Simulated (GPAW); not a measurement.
Crystal: TiO.

```xyz
2
Lattice="3.0094 0.0000 0.0000 -1.5047 2.6062 0.0000 0.0000 0.0000 2.9371" Properties=species:S:1:pos:R:3 pbc="T T T"
Ti    0.0000    0.0000    0.0000
O     1.5047    0.8687    1.4685
```

The cell comes from a database or a generator and needn't be the stable form of this composition.

Base run:

- Program: GPAW 26.7.0
- Functional: PBEsol
- Potentials or basis: PAW data sets generated in the run's folder for this functional
- Cutoff: 800 eV
- Basis: pw
- k mesh: 7 × 7 × 6
- Occupations: gaussian, width 0.05 eV
- Spin: no spin polarisation

Its results: band gap on the k mesh none (metal or under the smearing width); pressure -32.7 GPa.

Task: After a change of settings the same cell gave: band gap on the k mesh none (metal or under the smearing width); pressure -27.5 GPa; net moment 0.00 μB per cell. Which change was it?
A. spin from no spin polarisation to collinear spin, zero start
B. spin from no spin polarisation to collinear spin, random start; hubbard terms from none to Ti d U = 4 eV
C. spin from no spin polarisation to collinear spin, ferromagnetic start

Result: B.

Caveats: the pressure on the cell as given is tens of GPa (some runs); semilocal functionals often make such compounds metallic where correlation or magnetic order opens a gap, which also shifts bond lengths (some runs).

Runs at the PBE level aren't shown here.

Wall times with 2 atoms in the input: PBEsol single point (3 runs), 29 to 57 s each; PBEsol+U single point, 98 s. They ran on one thread of Intel Xeon at 2.5 GHz (Skylake/Cascade Lake). This isn't a like-for-like benchmark. The hosts were shared, so the times are rough.
